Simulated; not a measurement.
MgSe (zincblende): an output whose functional has been blanked. The cell was relaxed with r2SCAN and then strained (isotropic +1.98 % on every length), with the atoms relaxed again with r2SCAN; k points keep the names of the unstrained zone.

```yaml
crystal:
  lattice:
    - [0.00000, 3.03242, 3.03242]
    - [3.03242, 0.00000, 3.03242]
    - [3.03242, 3.03242, 0.00000]
  atoms:
    - { symbol: Mg, position: [0.00000, 0.00000, 0.00000] }
    - { symbol: Se, position: [0.25000, 0.25000, 0.25000] }
```

```
scf.n_extra_bands = 4 over 13 filled bands (N_el = 26.0): the run solves 17 bands
Crystal: 2 atoms, lattice volume = 55.770 Å³
Basis set: ecut = 420 eV, 1067 PW (Γ)
Symmetry: 24 space group operations
Space group: F-43m (ITA 216)
k-points: 16 of 216 (time reversal used)
[warm-up without exact exchange]
SCF 1 stopped early in 2 iterations: F = -7395.381989 eV  dr2 = 2.80e-5
[exact exchange on]
preconditioner: auto → none  [insulator: Δε(μ)=3.313 eV  ℏωp=14.1 eV]
SCF 2 stopped early in 6 iterations: F = -7397.363371 eV  dr2 = 4.68e-7
hybrid outer 1: dexx = +4.187e-3 eV, tail = 5.21e-5 eV
SCF 3 converged in 4 iterations: F = -7397.363434 eV  dr2 = 4.23e-9
hybrid outer 2: dexx = +2.180e-7 eV, tail = 2.84e-8 eV, Δε = 1.28e-3 eV
hybrid SCF converged: 2 outer / 10 inner (+2 warm-up)
Free energy (F): -7397.363434 eV
Fermi energy:    2.989261 eV
--- Stress (GPa, compression-positive) ---
       -2.427932       0.000000       0.000000
        0.000000      -2.427932       0.000000
        0.000000       0.000000      -2.427932
  P = ⅓ Tr σ = -2.4279 GPa (-24.279 kbar)
--- Band table (eV; the first three rows and the last of 16) ---
  k-point 0: bands = […, -41.3672, -41.3672, -9.4859, 2.9893, 2.9893, 2.9893, 6.3376, 11.0541, 11.0541, 11.0541]
  k-point 1: bands = […, -41.3673, -41.3673, -9.3596, 1.8356, 2.8868, 2.8868, 7.4082, 10.8171, 11.3115, 11.3115]
  k-point 2: bands = […, -41.3675, -41.3675, -9.0835, 0.3433, 2.7001, 2.7001, 8.0618, 11.1402, 11.1402, 11.5146]
  k-point 15: bands = […, -41.3681, -41.3680, -8.7457, 0.2837, 1.3627, 1.6767, 8.4522, 9.9903, 12.3619, 12.7331]
```

bands.tsv, columns around the gap (it counts bands from 0):
```tsv
# k_distance	band_8	band_9	band_10	band_11	band_12	band_13	band_14	band_15	band_16
# fermi_ev = 2.989261
# [0, 0, 0] at k_distance = 0.000000
# [-0.5, -0.5, 0] at k_distance = 1.036003
# [-0.375, -0.375, 0.25] at k_distance = 1.402285
# [-0.375, 0, 0.375] at k_distance = 2.036704
# [0, 0, 0.5] at k_distance = 2.671124
# [-0.5, -0.25, 0.25] at k_distance = 3.403688
# levels_relative_to = fermi_ev
0.000	-44.356	-12.475	0.000	0.000	0.000	3.348	8.065	8.065	8.065
1.036	-44.357	-11.739	-2.994	-1.120	-1.120	4.349	5.788	11.504	12.170
1.402	-44.357	-11.751	-2.688	-1.914	-0.889	5.215	7.242	9.939	10.396
2.037	-44.357	-11.751	-2.688	-1.914	-0.889	5.215	7.242	9.939	10.396
2.671	-44.357	-11.920	-3.250	-0.375	-0.375	5.034	7.901	7.901	9.033
3.404	-44.357	-11.734	-2.534	-1.864	-1.371	6.087	7.960	8.451	8.642
```
In order the rows are Γ, X, U, K, L, W.

**Question.** Which functional gave these numbers?
A. Hartree-Fock
B. LC-ωPBE
C. HSE06
D. LDA

**Answer.** C. HSE06. The exchange loop shows exact exchange. The HSE06 gap is direct at Γ: 3.35 eV. The stress of a hybrid is loosely converged here. The log narrows the family; the member has to be judged from the numbers.

Command: `dft run input.yaml --threads 4 --pin off --max-ram 3686MiB --backend cpu --events-out ev --progress --plain --runs-dir out`.

Simulation only: spin-unpolarised, and no claim that this is the phase found in nature.

Spin-orbit coupling is left out.

The meshes of the hybrids are coarse, so their gaps aren't converged to the digits shown.

Run time: the HSE06 single point behind this (2 atoms in its input) took 2.9 min of wall time on 4 threads (processor not recorded). The program was a development build.
